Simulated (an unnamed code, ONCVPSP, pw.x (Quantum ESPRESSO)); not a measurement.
pw.x on fcc Ce: one setting changed

Potential: optimised norm-conserving Vanderbilt (ONCV), ONCVPSP 4.0.1.1 (patched build), PBE; core [Kr] 4d10, reference 4f1 5s2 5p6 5d1 6s2; waves: 5s+6s: rc 1.95 bohr, ncon 3, nbas 7, qcut 5.1 1/bohr, 2 projectors; 5p: rc 1.90 bohr, ncon 4, nbas 9, qcut 4.1 1/bohr, 2 projectors, debl 0.9 Ha; 5d: rc 3.70 bohr, ncon 3, nbas 8, qcut 4.9 1/bohr, 2 projectors, debl 3.3 Ha; 4f: rc 1.60 bohr, ncon 5, nbas 10, qcut 12.7 1/bohr, 2 projectors, debl 2.9 Ha; local part: polynomial inside 1.10 bohr (lpopt 2, dvloc0 0 Ha); core correction: polynomial model core, fcfact 0.3.

The reference run (k-mesh 12³, cutoffs 170/680 Ry, Fermi–Dirac 0.01 Ry, mixing_beta 0.4, conv_thr 1e-9, no spin) gives 0.07 GPa at 27.117 Å³/atom, where all-electron LAPW gives 0.15 GPa. This run, with its own iteration cap, changes k-mesh points per axis to 1, a wrong or extreme entry chosen on purpose.

```
&control
  calculation='scf', prefix='x', pseudo_dir='./', outdir='./tmp', tstress=.true., disk_io='none'
/
&system
  ibrav=0, nat=1, ntyp=1, ecutwfc=170, ecutrho=680, nbnd=14,
  occupations='smearing', smearing='fd', degauss=0.01
/
&electrons
  conv_thr=1e-09, mixing_beta=0.4, electron_maxstep=70
/
ATOMIC_SPECIES
Ce 1.0 Ce.UPF
CELL_PARAMETERS angstrom
  0.00000000 2.38453599 2.38453599
  2.38453599 0.00000000 2.38453599
  2.38453599 2.38453599 0.00000000
ATOMIC_POSITIONS crystal
Ce 0.0000 0.0000 0.0000
K_POINTS automatic
1 1 1 0 0 0
```

```bash
pw.x < Ce.scf.in > Ce.scf.out
```

Question: How does the run end?

Answer: It converges in 12 iterations; the free energy moves by +4.98 eV/atom and the pressure by +139.01 GPa. The result is not a property of the crystal.

```
Message from routine setup:
     using ibrav=0 with symmetry is DISCOURAGED, use correct ibrav instead
     lattice parameter (alat)  =       6.3726  a.u.
     unit-cell volume          =     182.9946 (a.u.)^3
     number of electrons       =        12.00
     number of Kohn-Sham states=           14
     kinetic-energy cutoff     =     170.0000  Ry
     charge density cutoff     =     680.0000  Ry
     scf convergence threshold =      1.0E-09
     Exchange-correlation= PBE
     number of k points=     1  Fermi-Dirac smearing, width (Ry)=  0.0100
     iteration #  1     ecut=   170.00 Ry     beta= 0.40
     total energy              =     -95.23435899 Ry
     estimated scf accuracy    <       0.20645090 Ry
     iteration #  2     ecut=   170.00 Ry     beta= 0.40
     total energy              =     -95.26104437 Ry
     estimated scf accuracy    <       0.44188014 Ry
     iteration #  3     ecut=   170.00 Ry     beta= 0.40
     total energy              =     -95.30240531 Ry
     estimated scf accuracy    <       0.01296065 Ry
     iteration #  4     ecut=   170.00 Ry     beta= 0.40
     total energy              =     -95.29967874 Ry
     estimated scf accuracy    <       0.02274624 Ry
     iteration #  5     ecut=   170.00 Ry     beta= 0.40
     total energy              =     -95.30217016 Ry
     estimated scf accuracy    <       0.00022755 Ry
     iteration #  6     ecut=   170.00 Ry     beta= 0.40
     total energy              =     -95.30223107 Ry
     estimated scf accuracy    <       0.00002069 Ry
     iteration #  7     ecut=   170.00 Ry     beta= 0.40
     total energy              =     -95.30224380 Ry
     estimated scf accuracy    <       0.00000221 Ry
     iteration #  8     ecut=   170.00 Ry     beta= 0.40
     total energy              =     -95.30224408 Ry
     estimated scf accuracy    <       0.00000015 Ry
     iteration #  9     ecut=   170.00 Ry     beta= 0.40
     total energy              =     -95.30224410 Ry
     estimated scf accuracy    <       0.00000028 Ry
     iteration # 10     ecut=   170.00 Ry     beta= 0.40
     total energy              =     -95.30224412 Ry
     estimated scf accuracy    <          1.4E-09 Ry
     iteration # 11     ecut=   170.00 Ry     beta= 0.40
     total energy              =     -95.30224413 Ry
     estimated scf accuracy    <          4.1E-09 Ry
     iteration # 12     ecut=   170.00 Ry     beta= 0.40
     the Fermi energy is    17.3311 ev
!    total energy              =     -95.30224413 Ry
     estimated scf accuracy    <          4.1E-11 Ry
     smearing contrib. (-TS)   =      -0.03468487 Ry
     The total energy is F=E-TS. E is the sum of the following terms:
     one-electron contribution =      -0.58846973 Ry
     hartree contribution      =       9.23529423 Ry
     xc contribution           =     -30.65622095 Ry
     ewald contribution        =     -73.25816281 Ry
     convergence has been achieved in  12 iterations
          total   stress  (Ry/bohr**3)                   (kbar)     P=     1390.79
     Message from routine punch:
     Nothing written, as per user request (disk_io='none')
```

The run took about 8.2 s on one core of a shared host (Neoverse-N1, 64 threads, 124 GiB, load 55).

Quantum ESPRESSO was version 7.5.
